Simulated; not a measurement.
## YPb₃: relaxation

Input:

```yaml
crystal:
  lattice:
    - [4.964091, 0.0, 0.0]
    - [0.0, 4.964091, 0.0]
    - [0.0, 0.0, 4.964091]
  atoms:
    - { symbol: "Y", position: [0.0, 0.0, 0.0] }
    - { symbol: Pb, position: [0.0, 0.5, 0.5] }
    - { symbol: Pb, position: [0.5, 0.0, 0.5] }
    - { symbol: Pb, position: [0.5, 0.5, 0.0] }
  symmetry: { tolerance: 0.0003 }
kpoints:
  mp_grid: { grid: [4, 4, 4], shift: [0, 0, 0] }
magnetization:
  spin_polarized: false
scf:
  occupations: { method: fermi_dirac }
  max_iter: 100
hamiltonian:
  pseudopotentials: { kind: paw }
  xc: pbe
basis:
  ecutwfc: 420
  ecutrho_ratio: 1
output:
  forces: true
  stress: true
  eigenvalues: true
relax:
  max_steps: 40
  cell: {}
```

Run with:

```bash
dft run input.yaml --threads 1 --pin off --max-ram 2560MiB --backend cpu --events-out ev --progress --plain --runs-dir out
```

Origin of the cell: a known structure type with other elements, at an estimated volume, so it need not be a known compound.

The smearing width isn't typed, so it takes its default of 0.1 eV.

Output (shortened):

```
SCF iter   1: F=—  HF=-39569.258938 eV  Δρ=2.21e-3  dr2=6.50e-3
SCF iter   2: F=—  HF=-39569.260844 eV  Δρ=1.38e-3  dr2=2.48e-3
SCF iter   3: F=—  HF=-39569.260999 eV  Δρ=1.39e-4  dr2=3.28e-5
SCF iter   4: F=—  HF=-39569.260706 eV  Δρ=8.25e-5  dr2=1.01e-5
SCF iter   5: F=—  HF=-39569.260708 eV  Δρ=1.57e-5  dr2=6.85e-7
SCF iter   6: F=—  HF=-39569.260708 eV  Δρ=7.61e-6  dr2=1.35e-7
SCF iter   7: F=-39569.260708 eV  HF=-39569.260708 eV  Δρ=2.00e-6  dr2=5.63e-9
relax step   1: F+E_penalty+E_count = -39569.260708 eV  Δ(F+E_penalty+E_count) = +0.000e0 eV  max|allowed force component| = 0.0 eV/Å  Δτ_max = 0.0000 Å  P = -1.872 GPa  Ω = 122.326 Å³  (7 SC […]
relax step   2: F+E_penalty+E_count = -39569.288648 eV  Δ(F+E_penalty+E_count) = -2.794e-2 eV  max|allowed force component| = 0.0 eV/Å  Δτ_max = 0.0000 Å  P = +0.619 GPa  Ω = 116.313 Å³  ener […]
relax step   3: F+E_penalty+E_count = -39569.290667 eV  Δ(F+E_penalty+E_count) = -2.019e-3 eV  max|allowed force component| = 0.0 eV/Å  Δτ_max = 0.0000 Å  P = -0.047 GPa  Ω = 117.751 Å³  ener […]
relax step   4: F+E_penalty+E_count = -39569.251382 eV  Δ(F+E_penalty+E_count) = +3.929e-2 eV  max|allowed force component| = 0.0 eV/Å  Δτ_max = 0.0000 Å  P = -0.139 GPa  Ω = 117.751 Å³  stress off target by 1.39e-1 GPa […]
relax step   5: F+E_penalty+E_count = -39569.251615 eV  Δ(F+E_penalty+E_count) = -2.338e-4 eV  max|allowed force component| = 0.0 eV/Å  Δτ_max = 0.0000 Å  P = -0.010 GPa  Ω = 117.448 Å³  ener […]
relax step   6: F+E_penalty+E_count = -39569.229953 eV  Δ(F+E_penalty+E_count) = +2.166e-2 eV  max|allowed force component| = 0.0 eV/Å  Δτ_max = 0.0000 Å  P = +0.005 GPa  Ω = 117.448 Å³  stress off target by 5.17e-3 GPa […]
SCF 6 converged in 7 iterations: F = -39569.229953 eV  dr2 = 9.82e-12
basis re-selected at this cell: Δ(F+E_penalty+E_count) = +2.166e-2 eV, ΔP = +0.015 GPa vs the last step (what re-selecting the basis moved, of the pressure what is left beyond the Pulay corre […]
SCF converged after 7 iterations
Free energy (F): -39569.229953 eV
Harris-Foulkes:  -39569.229953 eV  (|F-HF|=0.00e0)
Internal energy: -39569.158528 eV  (E = F + TS)
E sigma→0 (E₀):  -39569.194241 eV
Entropy (-TS):   -0.071425 eV (-17.856 meV/atom)
[… 19 lines left out …]
  atom   3  Pb    -0.000000     0.000000    -0.000000
  atom   4  Pb     0.000000    -0.000000     0.000000
  max |Σ_I F_I| component: 0.0 eV/Å
--- Stress (GPa, compression-positive) ---
        0.005168       0.000000      -0.000000
        0.000000       0.005168       0.000000
       -0.000000       0.000000       0.005168
  P = ⅓ Tr σ = 0.0052 GPa (0.052 kbar)
--- Relaxed structure (4 steps of the walk, 4 accepted, 2 SCFs on fresh bases) ---
  F+E_penalty+E_count = -39569.229953 eV   max|allowed force component| = 0.0 eV/Å   (the final SCF, on the basis selected at the relaxed cell)
settings of this run that can trade accuracy for cost: basis.ecutrho_ratio < 4. Do not mix this run's numbers with those of runs without the same settings; the input reference describes each key
```

**Question.** What went wrong?

**Answer.** It holds a density cutoff below four times the waves': `basis.ecutrho_ratio` typed as 1. Self-consistency was reached. Its numbers aren't properties of the system.

Time: 24 s on 1 thread of Intel(R) Xeon(R) Platinum 8259CL CPU @ 2.50GHz (Skylake/Cascade Lake), on a shared host, peak memory 0.51 GiB, from the program's own first density.
